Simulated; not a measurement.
Computed with DFT PBE, scalar-relativistic, plane waves, PAW. Settings: cutoff 420 eV, Γ-centred meshes spaced at most about 0.3 Å⁻¹ (2π included), Gaussian smearing. No spin polarisation.

These are static total energies at zero pressure.

Problem. Which of these relaxed structures of PN is the lowest in energy?
A.

```xyz
4
Lattice="1.8094 -7.1252 0.0000 1.8094 7.1252 0.0000 0.0000 0.0000 2.7319" Properties=species:S:1:pos:R:3 pbc="T T T"
P     1.8094    4.2643    0.0000
P     1.8094   -4.2643    0.0000
N     1.8094    5.1299    1.3660
N     1.8094   -5.1299    1.3660
```

B.

```xyz
4
Lattice="-1.3521 6.6362 2.0835 1.3521 -6.6362 2.0835 1.3521 6.6362 -2.0835" Properties=species:S:1:pos:R:3 pbc="T T T"
P     1.3521    2.3662    0.2818
P     0.0000    4.2700    2.3653
N     1.3521    3.8125   -0.8288
N     0.0000    2.8237    1.2547
```

Solution. B. The other, A, lies 103 meV/atom higher. Forms: B Imm2; A Cmmm. Counting N atoms around P (those within 1.25 times the shortest such distance or 1.15 times the sum of covalent radii): B has P 3; A has P 2. A holds P–P chains (shortest 2.29 Å); in B the shortest P–P distance is 2.70 Å, near bonding range too. Both come from invented guesses. Shaken at random and relaxed again, A came back.

Weakly bound directions are ill-defined at this level, which has no dispersion term (Imm2, Cmmm), and this can change margins and order among such cells. Cells without such a test can be saddle points. Some types were kept out of the candidates beforehand, so the set may lack a known form.
